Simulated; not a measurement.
Theory: DFT PBE, scalar-relativistic, plane waves, PAW. Settings: cutoff 420 eV, Γ-centred meshes spaced at most about 0.3 Å⁻¹, and about 0.25 Å⁻¹ or finer for metals (2π included), Gaussian smearing. No spin polarisation.

Temperature and zero-point effects are left out.

Problem. Order these relaxed structures of SbP2 by energy, lowest first, with the energy over the lowest of them.
A.

```xyz
6
Lattice="6.1885 0.0000 0.0000 0.0000 6.1885 0.0000 0.0000 0.0000 3.9593" Properties=species:S:1:pos:R:3 pbc="T T T"
Sb    0.0000    0.0000    0.0000
Sb    3.0942    3.0942    1.9796
P     1.8711    1.8711    0.0000
P     1.2231    4.9654    1.9796
P     4.3173    4.3173    0.0000
P     4.9654    1.2231    1.9796
```

B.

```xyz
3
Lattice="0.0000 3.2448 3.2448 3.2448 0.0000 3.2448 3.2448 3.2448 0.0000" Properties=species:S:1:pos:R:3 pbc="T T T"
Sb    0.0000    0.0000    0.0000
P     1.6224    1.6224    1.6224
P     4.8672    4.8672    4.8672
```

C.

```xyz
6
Lattice="3.3297 -3.3474 0.0000 3.3297 3.3474 0.0000 -1.4866 0.0000 6.5083" Properties=species:S:1:pos:R:3 pbc="T T T"
Sb    1.6648    1.6737    0.0000
Sb    0.9215   -1.6737    3.2542
P     1.5548    1.0294    2.7009
P     4.3613    1.0294    0.5533
P     3.6180   -1.0294    3.8075
P     0.8115   -1.0294    5.9551
```

D.

```xyz
6
Lattice="5.4222 0.0000 0.0000 -2.4718 4.8630 0.0000 -0.0783 -0.2659 5.9746" Properties=species:S:1:pos:R:3 pbc="T T T"
Sb    0.0647    0.0805    0.0138
Sb    1.4569    2.1591    2.9431
P     1.2326    4.5331    4.0491
P    -0.6371    3.3865    4.5438
P    -0.6276    3.6306    2.2838
P     3.2189    2.5660    1.1030
```

Solution. D (0 meV/atom), C (16 meV/atom), B (523 meV/atom), A (611 meV/atom). Forms: D P1; C C2/c; B fluorite type, Fm-3m; A rutile type, P4_2/mnm. Counting P atoms around Sb (those within 1.25 times the shortest such distance or 1.15 times the sum of covalent radii; a plus sign parts nearer from farther groups): D has Sb 3+1; C has Sb 6; B has Sb 8; A has Sb 6. D holds P–P units of three or more atoms (shortest 2.24 Å); C holds P–P pairs (shortest 2.12 Å) (bonds between like non-metal atoms; other contacts aren't counted). Origin: A, B and C, invented; D, invented, then shaken at random and relaxed again. Even the lowest of the cells shown lies +0.21 eV/atom against the elements.

For metals, differences of a few meV/atom aren't resolved. No dispersion correction is applied, so the spacing and binding between layers, chains or molecules are poorly described (P1), and this can change margins and order among such cells. These runs have no spin–orbit coupling, which can matter for Sb. In Fm-3m an odd number of electrons in the primitive cell allows no gap without spin; a larger cell or a magnetic state could open one. Cells relaxed within their symmetry can be saddle points. Some types were kept out of the candidates beforehand, so the set may lack a known form.
